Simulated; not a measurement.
A crystal relaxed with r2SCAN has space group P6_3mc (No. 186) and a = 4.214 Å, c = 13.683 Å.

| atom | site | x | y | z |
| --- | --- | --- | --- | --- |
| Xx | 2a | 0.0000 | 0.0000 | 0.9992 |
| Xx | 2b | 0.3333 | 0.6667 | 0.2499 |
| Se | 2a | 0.0000 | 0.0000 | 0.1878 |
| Se | 2b | 0.3333 | 0.6667 | 0.4381 |

r2SCAN gives a direct gap of 3.34 eV at Γ. With HSE06 the gap is 3.63 eV and direct, at Γ. Meshes: r2SCAN 12×12×2, HSE06 6×6×2. r2SCAN's ε∞ is 4.2 along x and y, 4.3 along z.

Task: Which element is Xx?
A. Be
B. Zn
C. Mg
D. Cd

Result: C. Xx is Mg: MgSe built on the 4H polytype prototype. Mg has 4 Se at 2.57–2.58 Å; Mg has 4 Se at 2.58 Å; Se has 4 Mg at 2.58 Å; Se has 4 Mg at 2.57–2.58 Å.

The calculation is spin-unpolarised, and the structure need not be a phase that has been made.

Spin-orbit coupling is left out.

The meshes of the hybrids are coarse, so their gaps aren't converged to the digits shown.

For a response run the program warns that the ground state's bands aren't all converged, so ε∞ carries an extra error.

Time and hardware: 7 timed runs behind this (inputs of 8 atoms) needed 18 to 98 s of wall time each (median 32 s), on 2 threads of AMD EPYC 7R13 (Zen 3), plus one NVIDIA H100 GPU for 3 of the runs. The hosts were shared, so the times are rough. The program was a development build.
